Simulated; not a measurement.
PdAu:

```
Pd Au
1.0
     0.00000    2.43460    2.43460
     2.43460    0.00000    2.43460
     2.43460    2.43460    0.00000
Pd Au
1 1
Direct
  0.00000 0.00000 0.00000
  0.50000 0.50000 0.50000
```

The cell was built by a generator and needn't be a form met in nature.

- Program: an electronic-structure code
- Task: relaxation of cell and atoms
- Functional: PBEsol
- Dispersion: D4
- Potentials or basis: built-in PAW
- Cutoff: 420 eV (not typed: the program's choice for these potentials)
- k mesh: 9 × 9 × 9
- Occupations: fermi-dirac, width 0.05 eV
- Spin: no spin polarisation

At the start: volume 14.43 Å³/atom.

Q: How do energy, volume and symmetry change on relaxing?

A: It ends after 8 steps and the volume is 17.87 Å³/atom (+23.8 %); space group Fm-3m (No. 225, to 0.05 Å).

Step by step:
| step | energy change (eV) | largest force (eV/Å) | volume (Å³) |
| --- | --- | --- | --- |
| 1 | 0.0000 | 0.0000 | 28.86 |
| 2 | -0.8756 | 0.0000 | 33.29 |
| 3 | -0.9539 | 0.0000 | 34.85 |
| 4 | -0.9630 | 0.0000 | 35.73 |
| 5 | -0.9631 | 0.0000 | 35.66 |
| 6 | -0.9683 | 0.0000 | 35.66 |
| 7 | -0.9684 | 0.0000 | 35.74 |
| 8 | -0.9684 | 0.0000 | 35.74 |

Final structure:
```
Pd Au
1.0
     0.00000    2.61435    2.61435
     2.61435    0.00000    2.61435
     2.61435    2.61435    0.00000
Pd Au
1 1
Direct
  0.00000 0.00000 0.00000
  0.50000 0.50000 0.50000
```

Caveat: the volume moved by over 15 %; the plane-wave basis is chosen anew once the cell has moved, so the energies of steps on either side of that aren't comparable; pairwise dispersion overbinds metals, which lowers pressure and volume; the PAW data sets come from PBE, with cores solved anew for the run's functional, which leaves a small shift of forces and pressure.

Timing: the PBEsol+D4 cell relaxation behind this (2 atoms in its input) took 8.3 s of wall time on 2 threads of Arm Neoverse V1, with a peak memory of 0.32 GiB. Launch command: `dft run input.yaml --threads 2 --pin off --max-ram 5632MiB --backend cpu --events-out ev --progress --plain --runs-dir out`. The host was shared, so the time is rough. The program was a development build.
